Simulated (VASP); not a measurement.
Set up this calculation in VASP 6.6.1, as the native input.

```yaml
Task: relaxation of cell and atoms
Functional: PBE
Potentials_or_basis: VASP PAW PBE potentials, release 64 (Zr_sv, H)
Cutoff: 520 eV
k_mesh: 19 × 19 × 19
Occupations: gaussian, width 0.1 eV
Spin: no spin polarisation
Further_INCAR_settings: ALGO = Normal; EDIFF = 1e-06; IBRION = 2; EDIFFG = -0.01; NSW = 90; ISIF = 3
```

The structure of ZrH lies in POSCAR:

```
ZrH
1.0
   -1.6060000000      1.6060000000      2.3500000000
    1.6060000000     -1.6060000000      2.3500000000
    1.6060000000      1.6060000000     -2.3500000000
Zr H
1 1
Direct
    0.0000000000      0.0000000000      0.0000000000
    0.5000000000      0.5000000000      0.0000000000
```

The cell was built by a generator and needn't be a form met in nature.

One way to write it, as run:

INCAR

```
SYSTEM = ZrH
PREC = Accurate
ENCUT = 520
EDIFF = 1E-6
ISMEAR = 0
SIGMA = 0.1
LREAL = .False.
LASPH = .True.
NELM = 120
ALGO = Normal
ISIF = 3
LWAVE = .False.
LCHARG = .False.
GGA = PE
IBRION = 2
NSW = 90
EDIFFG = -0.01
```

KPOINTS

```
regular mesh
0
Gamma
  19 19 19
  0 0 0
```

Potentials or basis: VASP PAW PBE potentials, release 64 (Zr_sv, H).

Run with:

```sh
$ cat potpaw_PBE.64/Zr_sv/POTCAR potpaw_PBE.64/H/POTCAR > POTCAR
$ mpirun -np 1 vasp_std > vasp.out
```

It gave:

```json
{
  "Relaxed volume": "12.11 Å³/atom",
  "Relaxed cell": "a = 3.334 Å, b = 3.334 Å, c = 3.334 Å, α = 124.44°, β = 124.44°, γ = 82.47°",
  "Space group after relaxing (to 0.05 Å)": "I4/mmm (No. 139)",
  "Energy gained by relaxing": "7.5 meV/atom",
  "Ionic steps": "14",
  "Pressure after relaxing": "0.0 GPa",
  "Band gap on the k mesh": "none (metal or under the smearing width)"
}
```

Wall time 4.9 min on 1 thread of Intel(R) Xeon(R) 6975P-C (Granite Rapids), with other jobs on the host, peak memory 0.28 GiB.
